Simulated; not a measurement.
## Starting-point dependence of the GW gap of SiC (F-43m)

Aim: G0W0 for SiC (F-43m) on several starting functionals, at one mesh, band count and screening cutoff.

Calculated with an electronic-structure code; G0W0 on several functionals, plane waves, PAW.

In doubt: masses and optical values from hybrid runs of this build are listed as unsure (step 5), which bears on the screening that GW takes from such a start.

**1. The structure**

It takes space group F-43m (No. 216, cubic). Conventional cell: a = 4.358 Å, b = 4.358 Å, c = 4.358 Å, α = 90.00°, β = 90.00°, γ = 90.00°. Si has 4 C at 1.89 Å nearest. C has 4 Si at 1.89 Å nearest. Farther neighbours are not listed.

The cell and positions come from the Crystallography Open Database and are kept as given unless a step says otherwise.

**2. G0W0 on LDA**

G0W0 replaces the xc potential by the self-energy, built once from these orbitals. Only a window of levels is corrected, while the sums run over the empty bands that the input names. This step takes PAW set soft_1 files.

This step: G0W0 on LDA, plane waves, PAW; PAW set soft_1.

input.yaml reads:

```yaml
crystal:
  lattice:
    - [0.0, 2.179, 2.179]
    - [2.179, 0.0, 2.179]
    - [2.179, 2.179, 0.0]
  atoms:
    - { symbol: Si, position: [0.0, 0.0, 0.0] }
    - { symbol: C, position: [0.25, 0.25, 0.25] }
kpoints:
  mp_grid: { grid: [6, 6, 6] }
hamiltonian:
  xc: lda
  pseudopotentials: { kind: paw, paw: { folder: soft_1 }, xc_functional: pbe }
scf:
  occupations: { method: fixed }
gw:
  n_empty_bands: 46
  ecut_chi: 100
  qp_bands: [v2, c2]
  qp_kpoints: band_edges
  screening: { model: contour_deformation }
```

Started as:

```
> dft run input.yaml --threads 3 --pin off --max-ram 92160MiB --backend cuda --events-out ev --progress --plain --runs-dir out --devices 1 --max-vram 13GiB
```

Numbers of over 12 decimals in the logs are rounded to 6 here.

Log:

```text
GPUs: using 1 of 1 available (devices: 1).
Engine: dft, x86_64-unknown-linux-gnu
Pseudopotentials: kind: paw
Pseudopotential: Si, paw, valence charge 4, recommended cutoff 420 eV (normal), soft_1/Si.paw
Pseudopotential: C, paw, valence charge 4, recommended cutoff 420 eV (normal), soft_1/C.paw
Functional definition: SPW92
  exchange = slater_x
  correlation = pw_c
device memory: the entry about to start is reckoned to put 0.4 GiB on a device that reports 34.2 GiB free (of which the cap on the GPU budget leaves the run 13.0 GiB)
GPU FFT provider: cuFFT
GPU libraries: cuBLAS 13.8.2, cuFFT 12.4.0, cuSOLVER 12.3.4
Crystal: 2 atoms, lattice volume = 20.692 Å³
Basis set: ecut = 420 eV, 411 PW (Γ)
Bands: 8, of which v1, the nominal top of the filled ones, is band 4 counted from 1 (3 counted from 0)
Symmetry: 24 space group operations
Space group: F-43m (ITA 216), of the structure as read, at distance tolerance 2.7e-5 Å
k-points: 16 of 216 (time reversal used)
Non-local potential: Si, projectors of the file, l = 0: 2, l = 1: 2, l = 2: 1
Non-local potential: C, projectors of the file, l = 0: 2, l = 1: 2, l = 2: 1
PAW form: soft (Blöchl's): semilocal exchange-correlation on the pseudo side does not see the compensation charge
PAW frozen core: Si, regenerated for the run's functional, and the local potential with it (the file was generated under x = pbe(κ = 0.804, μ = 0.219515), c = pbe(β = 0.066725))
PAW frozen core: C, regenerated for the run's functional, and the local potential with it (the file was generated under x = pbe(κ = 0.804, μ = 0.219515), c = pbe(β = 0.066725))
PAW one-centre angular grid: Si, 110 points (default); XC on 64 Gauss nodes
PAW one-centre angular grid: C, 110 points (default); XC on 64 Gauss nodes
Initial density: superposition of atomic densities (chi_scale 0.1, normalization cell, long waves kept (reshape's long-wave potential 0.00 eV rms))
Initial wavefunctions: pseudopotential atomic-orbital guess
GPU buffer pool allocated for 13824 grid points (all kernels)
GPU transforms: local potential and band sums: pruned to the plane-wave sphere, on 24×24×24
Functional: x = slater, c = lda
SCF iter   1: F=—  HF=-853.732068 eV  |F-HF|=—  |Δ(HF+E_count)|=         —  Δρ=1.37e-1  dr2=4.77e0  ethr=3.10e-3  ⟨swp⟩=4.4  Hψ=892  notcnv=0  defer=15
preconditioner: auto → none  [insulator: Δε(μ)=3.327 eV  Ē_g=14.659 eV  n_scr=0 (ndim 8)  ℏωp=23.1 eV  f_vac=0.000  ε∞_Penn≈3.5]
SCF iter   2: F=—  HF=-852.298323 eV  |F-HF|=—  |Δ(HF+E_count)|=    1.43e0  Δρ=5.05e-2  dr2=3.48e-1  ethr=3.10e-3  ⟨swp⟩=3.1  Hψ=414  notcnv=0  defer=27
SCF iter   3: F=—  HF=-852.196817 eV  |F-HF|=—  |Δ(HF+E_count)|=   1.02e-1  Δρ=1.88e-2  dr2=3.82e-2  ethr=3.10e-3  ⟨swp⟩=2.2  Hψ=302  notcnv=0  defer=28
SCF iter   4: F=—  HF=-852.188422 eV  |F-HF|=—  |Δ(HF+E_count)|=   8.40e-3  Δρ=1.34e-3  dr2=1.96e-4  ethr=4.77e-4  ⟨swp⟩=2.0  Hψ=162  notcnv=0  defer=27
SCF iter   5: F=—  HF=-852.188477 eV  |F-HF|=—  |Δ(HF+E_count)|=   5.54e-5  Δρ=1.60e-4  dr2=1.65e-6  ethr=2.44e-6  ⟨swp⟩=2.6  Hψ=213  notcnv=0  defer=26
SCF iter   6: F=-852.188479 eV  HF=-852.188479 eV  |F-HF|=7.80e-9  |Δ(HF+E_count)|=   1.70e-6  Δρ=2.37e-5  dr2=4.52e-8  ethr=1.25e-9  ⟨swp⟩=4.8  Hψ=673  notcnv=0
SCF 1 converged in 6 iterations: F = -852.188479 eV  dr2 = 4.52e-8
  greatest PAW one-centre occupation: 0.639 electrons in one spin orbital (limit 2), on the C atom at site 1 (counted from 0), in its partial waves of l = 0
device memory: the entry about to start is reckoned to put 0.4 GiB on a device that reports 34.1 GiB free (of which the cap on the GPU budget leaves the run 13.0 GiB)
NSCF: frozen V_eff on 16 k-points, pencils in batches of 32, up to order 32
the band table was solved once the SCF had ended and its energy, with any forces and stress, was formed, with the checks that follow a solve (1077 applications of the Hamiltonian). They found nothing against the state; the energy, forces and stress were not computed again (output.eigenvalues in the input reference)
device memory: the entry about to start is reckoned to put 1.1 GiB on a device that reports 34.1 GiB free (of which the cap on the GPU budget leaves the run 13.0 GiB)
NSCF: frozen V_eff on 16 k-points
G₀W₀ screening: q 1/16
[... further progress lines ...]
device memory: the entry about to start is reckoned to put 0.2 GiB on a device that reports 36.0 GiB free (of which the cap on the GPU budget leaves the run 13.0 GiB)
NSCF: frozen V_eff on 1 k-points
device memory: the entry about to start is reckoned to put 0.2 GiB on a device that reports 36.0 GiB free (of which the cap on the GPU budget leaves the run 13.0 GiB)
NSCF: frozen V_eff on 1 k-points
SCF converged after 6 iterations
Free energy (F): -852.188479 eV
Harris-Foulkes:  -852.188479 eV  (|F-HF|=7.80e-9)
Internal energy: -852.188479 eV  (E = F + TS)
E sigma→0 (E₀):  -852.188479 eV
Fermi energy:    9.253521 eV
--- Per-component energies (eV) ---
  E_band       = 27.082304
  E_kinetic    = 133.313282
  E_local      = -97.175708  (includes V_loc(G=0)·N_el)
  E_nonlocal   = 47.148812
  E_hartree    = 31.573161
  E_xc         = -104.844349
  E_vxc        = -108.663033  (∫ρ·V_xc dr)
  E_paw        = -577.567106  (= ΣΔE_a)
  E_vpaw       = -10.687371  (= ΣTr[D̂ρ^β])
  E_aug_tail   = 0.000045  (compensation charges beyond the density's cutoff)
  E_ewald      = -284.783780
  E_core_change = 0.147163  (= ΣΔE_core)
  E_smearing   = -0.000000  (= −TS)
  E_closure    = -0.000000  (closes the sum)
  Σ components = -852.188479   (vs F -852.188479, Δ=0.00e0)
--- Band table (eV; the first three rows and the last of 16) ---
  k-point 0: bands = ["-6.0741", "9.2535", "9.2535", "9.2535", "15.5116", "16.4425", "16.4425", "16.4425"]
  k-point 1: bands = ["-5.5329", "6.8978", "8.9211", "8.9211", "15.5431", "16.9588", "16.9588", "17.5129"]
  k-point 2: bands = ["-3.9948", "3.0891", "8.4045", "8.4045", "14.8789", "16.7936", "16.7936", "19.0311"]
  k-point 15: bands = ["-0.7914", "1.9419", "4.7169", "4.8453", "13.1858", "16.2146", "19.9637", "21.2837"]
--- G₀W₀: contour deformation, 6 samples at zero and on the imaginary axis and 2 off it, 216 q-points, 46 empty bands' worth ---
  eigenvalues of the whole cell's RPA ε∞ on this k-mesh (on a slab, of 1 + 4πα/V) = 7.2717, 7.2717, 7.2717; static W/v taken at q = 0 is 0.137519
  gw.qp_kpoints: band_edges: 9 of 16 stored k-points solved, in 1 pass; an edge of the gap read off the rows below is read off those points alone
    valence top: of the k-points left out ik 7 came nearest to being solved in a further pass, in band 4 (counted from 1, as in the quasiparticle table): it holds the edge there only if its correction is more favourable than any solved in that band by at least 1.158 eV; those differ by 0.272 eV
    conduction bottom: of the k-points left out ik 10 came nearest to being solved in a further pass, in band 5 (counted from 1, as in the quasiparticle table): it holds the edge there only if its correction is more favourable than any solved in that band by at least 1.355 eV; those differ by 0.426 eV
    ik  band        ε_KS         Σx   Σc(E_QP)       V_xc       Z   E_QP_lin       E_QP  E_QP is
     0     3      9.2535   -18.3368     2.2063   -15.9356  0.7904     9.0583     9.0586  root
     0     4      9.2535   -18.3368     2.2063   -15.9356  0.7904     9.0583     9.0586  root
     0     5     15.5116    -9.6575    -5.1606   -15.6034  0.7811    16.3035    16.2969  root
     0     6     16.4425    -8.2002    -5.1448   -14.3315  0.7969    17.4383    17.4289  root
     1     3      8.9211   -18.3664     2.2786   -15.8622  0.7892     8.6951     8.6955  root
     1     4      8.9211   -18.3664     2.2786   -15.8622  0.7892     8.6951     8.6955  root
     1     5     15.5431    -8.8775    -5.0333   -14.7699  0.7934    16.4089    16.4022  root
     1     6     16.9588    -8.0040    -5.3319   -14.3412  0.7912    17.9744    17.9641  root
     2     3      8.4045   -18.5227     2.4355   -15.8133  0.7867     8.1300     8.1306  root
     2     4      8.4045   -18.5227     2.4355   -15.8133  0.7867     8.1300     8.1306  root
     2     5     14.8789    -9.0635    -4.8420   -14.7619  0.7998    15.7416    15.7353  root
     2     6     16.7936    -7.1418    -5.2764   -13.3543  0.7948    17.7384    17.7298  root
     3     3      8.1950   -18.6158     2.5078   -15.8155  0.7856     7.9018     7.9025  root
     3     4      8.1950   -18.6158     2.5078   -15.8155  0.7856     7.9018     7.9025  root
     3     5     14.6302    -9.2109    -4.7787   -14.8436  0.8013    15.4903    15.4842  root
     3     6     16.3854    -6.8663    -5.1529   -12.9154  0.7991    17.2888    17.2815  root
     4     3      8.1390   -18.2558     2.4620   -15.4910  0.7861     7.8354     7.8361  root
     4     4      8.1390   -18.2558     2.4620   -15.4910  0.7861     7.8354     7.8361  root
     4     5     14.6895    -7.9094    -4.8009   -13.5390  0.8045    15.5243    15.5182  root
     4     6     16.5367    -8.6035    -5.3243   -14.8788  0.7825    17.4949    17.4877  root
     6     3      6.4747   -18.5381     2.9267   -15.1890  0.7738     6.0504     6.0523  root
     6     4      7.4930   -18.4813     2.6666   -15.4587  0.7821     7.1359     7.1370  root
     6     5     14.0079    -7.1967    -4.6959   -12.6640  0.8073    14.7844    14.7794  root
     6     6     16.9807    -8.2733    -5.2878   -14.5301  0.7874    17.9596    17.9498  root
[...]
9     3      6.6338   -18.4611     2.9203   -15.1127  0.7757     6.2038     6.2057  root
     9     4      6.6338   -18.4611     2.9203   -15.1127  0.7757     6.2038     6.2057  root
     9     5     11.8250    -7.2083    -4.2429   -12.0741  0.8147    12.4505    12.4479  root
     9     6     14.3410    -7.2417    -4.6049   -12.6648  0.8157    15.1641    15.1591  root
    12     3      6.0537   -18.5722     3.1024   -15.0033  0.7704     5.5845     5.5872  root
    12     4      6.0537   -18.5722     3.1024   -15.0033  0.7704     5.5845     5.5872  root
    12     5     10.5636    -7.1937    -3.9388   -11.6712  0.8173    11.1039    11.1023  root
    12     6     13.4414    -7.4908    -4.4256   -12.7033  0.8198    14.2325    14.2283  root
```

Run time: 18 s. Hardware: 1 × NVIDIA H100 80GB HBM3 (shared by 6 runs) with 3 threads of AMD EPYC 7R13 (Zen 3), shared host; peak memory 0.97 GiB.

In the SCF lines HF is the Harris–Foulkes energy and dr2 the Hartree energy of the density residual, in eV; the loop may stop once dr2 is under the threshold and the program's other checks hold. Hψ counts applications of the Hamiltonian.

This step gave:

```yaml
bands_summed: 50
rpa_eps_infinity_on_this_mesh_eigenvalues: 7.272, 7.272, 7.272
plane_waves_in_the_screening_matrix: 59
q_points_in_the_mesh: 216
g0w0_gap_on_the_mesh: 2.044 eV
k_of_the_valence_top: 0, 0, 0
k_of_the_conduction_bottom: 0, -0.5, -0.5
starting_gap_on_the_mesh: 1.310 eV
z_at_the_valence_top: 0.7904
z_at_the_conduction_bottom: 0.8173
least_direct_g0w0_gap_on_the_computed_points: 5.515 eV
```

The gap on the mesh goes from 1.31 eV to 2.04 eV, a correction of +0.73 eV. Between the two edge states, bare exchange in place of the xc potential would open the gap by 6.88 eV, and correlation takes back 6.15 eV.

**3. G0W0 on PBE**

One-shot GW remembers its start. Another functional's orbitals and levels show by how much.

This step: G0W0 on PBE, plane waves, PAW; PAW set soft_1.

Edit input.yaml of step 2 so:

```diff
@@ -11,4 +11,4 @@
 hamiltonian:
-  xc: lda
-  pseudopotentials: { kind: paw, paw: { folder: soft_1 }, xc_functional: pbe }
+  xc: pbe
+  pseudopotentials: { kind: paw, paw: { folder: soft_1 } }
 scf:
```

Log:

```text
GPUs: using 1 of 1 available (devices: 1).
[...]
GPU FFT provider: cuFFT
GPU libraries: cuBLAS 13.8.2, cuFFT 12.4.0, cuSOLVER 12.3.4
Crystal: 2 atoms, lattice volume = 20.692 Å³
Basis set: ecut = 420 eV, 411 PW (Γ)
Bands: 8, of which v1, the nominal top of the filled ones, is band 4 counted from 1 (3 counted from 0)
Symmetry: 24 space group operations
[...]
k-points: 16 of 216 (time reversal used)
[...]
GPU buffer pool allocated for 13824 grid points (all kernels)
[...]
SCF iter   1: F=—  HF=-888.653364 eV  |F-HF|=—  |Δ(HF+E_count)|=         —  Δρ=1.38e-1  dr2=4.86e0  ethr=3.10e-3  ⟨swp⟩=4.4  Hψ=888  notcnv=0  defer=13
[...]
SCF iter   7: F=-887.149127 eV  HF=-887.149127 eV  |F-HF|=9.14e-10  |Δ(HF+E_count)|=   2.71e-8  Δρ=4.10e-6  dr2=1.75e-9  ethr=1.25e-9  ⟨swp⟩=2.0  Hψ=256  notcnv=0
SCF 1 converged in 7 iterations: F = -887.149127 eV  dr2 = 1.75e-9
[...]
NSCF: frozen V_eff on 16 k-points, pencils in batches of 32, up to order 32
[...]
NSCF: frozen V_eff on 16 k-points
G₀W₀ screening: q 1/16
[... further progress lines ...]
[...]
SCF converged after 7 iterations
Free energy (F): -887.149127 eV
[...]
Internal energy: -887.149127 eV  (E = F + TS)
E sigma→0 (E₀):  -887.149127 eV
Fermi energy:    9.489145 eV
[...]
--- Band table (eV; the first three rows and the last of 16) ---
[...]
0     3      9.4891   -18.3527     2.2609   -15.7344  0.7917     9.1309     9.1318  root
     0     4      9.4891   -18.3527     2.2609   -15.7344  0.7917     9.1309     9.1318  root
     0     5     15.6930    -9.6381    -5.0860   -15.4326  0.7840    16.4067    16.4014  root
     0     6     16.7886    -8.1316    -5.0616   -13.9299  0.7981    17.5305    17.5254  root
     1     3      9.1585   -18.3804     2.3327   -15.6576  0.7905     8.7673     8.7684  root
     1     4      9.1585   -18.3804     2.3327   -15.6576  0.7905     8.7673     8.7684  root
     1     5     15.8151    -8.8643    -4.9666   -14.5193  0.7945    16.5076    16.5034  root
     1     6     17.3056    -7.9376    -5.2435   -13.9387  0.7925    18.0691    18.0633  root
[...]
12     3      6.2963   -18.5762     3.1538   -14.7839  0.7718     5.6528     5.6578  root
    12     4      6.2963   -18.5762     3.1538   -14.7839  0.7718     5.6528     5.6578  root
    12     5     10.8430    -7.1456    -3.8837   -11.3561  0.8184    11.1705    11.1699  root
    12     6     13.8105    -7.4546    -4.3633   -12.3389  0.8207    14.3332    14.3315  root
```

The job ended after 13 s (1 × NVIDIA H100 80GB HBM3 (shared by 6 runs) with 3 threads; peak memory 0.97 GiB; 15 s of CPU time).

Numbers from this step:

* bands summed: 50
* RPA ε∞ on this mesh (eigenvalues): 7.145, 7.145, 7.145
* plane waves in the screening matrix: 59
* q-points in the mesh: 216
* G0W0 gap on the mesh: 2.038 eV
* k of the valence top: 0, 0, 0
* k of the conduction bottom: 0, -0.5, -0.5
* starting gap on the mesh: 1.354 eV
* Z at the valence top: 0.7917
* Z at the conduction bottom: 0.8184
* least direct G0W0 gap on the computed points: 5.512 eV

Against the run with 6×6×6 mesh, 46 empty bands, screening to 100 eV, PAW set soft_1 files on LDA, the gap moves by −0.005 eV, while the start moved by +0.04 eV.

**4. G0W0 on r2SCAN**

This step: G0W0 on r2SCAN, plane waves, PAW; PAW set soft_1.

Edit input.yaml of step 3 so:

```diff
@@ -11,3 +11,3 @@
 hamiltonian:
-  xc: pbe
+  xc: r2scan
   pseudopotentials: { kind: paw, paw: { folder: soft_1 } }
```

Log:

```text
GPUs: using 1 of 1 available (devices: 1).
[...]
GPU FFT provider: cuFFT
GPU libraries: cuBLAS 13.8.2, cuFFT 12.4.0, cuSOLVER 12.3.4
Crystal: 2 atoms, lattice volume = 20.692 Å³
Basis set: ecut = 500 eV, 531 PW (Γ), exchange–correlation on 96×96×96 points (64 copies of the dense FFT grid, shifted against one another)
Bands: 8, of which v1, the nominal top of the filled ones, is band 4 counted from 1 (3 counted from 0)
[...]
1     6     17.7578    -7.8600    -5.0305   -13.4102  0.8039    18.2798    18.2775  root
[...]
12     3      6.0302   -18.6159     3.0763   -15.0738  0.7838     5.5622     5.5644  root
    12     4      6.0302   -18.6159     3.0763   -15.0738  0.7838     5.5622     5.5644  root
    12     5     11.0777    -7.0200    -3.8121   -11.0636  0.8284    11.3095    11.3091  root
    12     6     14.1867    -7.3814    -4.2311   -11.9437  0.8301    14.5186    14.5180  root
[key lines of the parts left out:]
SCF converged after 7 iterations
Free energy (F): -891.320575 eV
Fermi energy:    9.370782 eV
```

It took 21 s on 1 × NVIDIA H100 80GB HBM3 (shared by 6 runs) with 3 threads; peak memory 0.98 GiB; 13 s of CPU time.

This step gave:

| Item | Value |
| --- | --- |
| bands summed | 50 |
| RPA ε∞ on this mesh (eigenvalues) | 6.421, 6.421, 6.421 |
| plane waves in the screening matrix | 59 |
| G0W0 gap on the mesh | 2.206 eV |
| k of the valence top | 0, 0, 0 |
| k of the conduction bottom | 0, -0.5, -0.5 |
| starting gap on the mesh | 1.707 eV |
| least direct G0W0 gap on the computed points | 5.745 eV |

Against the run with 6×6×6 mesh, 46 empty bands, screening to 100 eV, PAW set soft_1 files on PBE, the gap moves by +0.17 eV, while the start moved by +0.35 eV.

**5. G0W0 on HSE06**

This step: G0W0 on HSE06, plane waves, PAW; PAW set soft_1.

Edit input.yaml of step 4 so:

```diff
@@ -11,3 +11,3 @@
 hamiltonian:
-  xc: r2scan
+  xc: hse06
   pseudopotentials: { kind: paw, paw: { folder: soft_1 } }
```

Log:

```text
GPUs: using 1 of 1 available (devices: 1).
[...]
davidson cushion auto → on  (no smearing: the cushion is to keep the highest requested band from converging to the state above it; pin scf.eigensolver.cushion to override)
[...]
GPU FFT provider: cuFFT
GPU libraries: cuBLAS 13.8.2, cuFFT 12.4.0, cuSOLVER 12.3.4
Crystal: 2 atoms, lattice volume = 20.692 Å³
Basis set: ecut = 420 eV, 411 PW (Γ)
[...]
1     5     16.4634    -8.6180    -4.7071   -13.6491  0.8170    16.7881    16.7873  root
     1     6     18.0356    -7.8148    -4.9246   -13.0885  0.8146    18.3856    18.3847  root
[...]
12     3      5.3808   -18.6071     2.8953   -15.6658  0.7970     5.3348     5.3348  root
    12     4      5.3808   -18.6071     2.8953   -15.6658  0.7970     5.3348     5.3348  root
    12     5     11.1072    -6.9411    -3.7993   -10.9641  0.8378    11.3312    11.3309  root
    12     6     14.2483    -7.3155    -4.1780   -11.7852  0.8394    14.5404    14.5399  root
[key lines of the parts left out:]
Free energy (F): -887.783727 eV
Fermi energy:    8.878535 eV
```

Wall time 20 s (1 × NVIDIA H100 80GB HBM3 (shared by 6 runs) with 3 threads); peak memory 1.1 GiB; 13 s of CPU time.

Numbers from this step:

```yaml
bands_summed: 50
rpa_eps_infinity_on_this_mesh_eigenvalues: 5.826, 5.826, 5.826
plane_waves_in_the_screening_matrix: 59
g0w0_gap_on_the_mesh: 2.418 eV
k_of_the_valence_top: 0, 0, 0
k_of_the_conduction_bottom: 0, -0.5, -0.5
starting_gap_on_the_mesh: 2.229 eV
least_direct_g0w0_gap_on_the_computed_points: 5.996 eV
```

Against the run with 6×6×6 mesh, 46 empty bands, screening to 100 eV, PAW set soft_1 files on r2SCAN, the gap moves by +0.21 eV, while the start moved by +0.52 eV.

(Part 1 of 2 ends here.)

[Paths, hosts, dates, memory and timing lines, banners, echoed tables and standing remarks are left out of the program output.]

[Logs are printed without paths, hosts, clocks, repeated set-up lines and the standing remarks that a program may print on its own settings, such as how far it seeks lower states.]

[Runs of the session that timed out or met a known fault of the program may be left out.]

[Cells called generated may have been cut or substituted from an entry of the Crystallography Open Database or the Materials Project.]

[Hosts, paths, dates, database ids (printed as entryN), source tags and the programs' standing remarks are cut or masked in the printed files.]
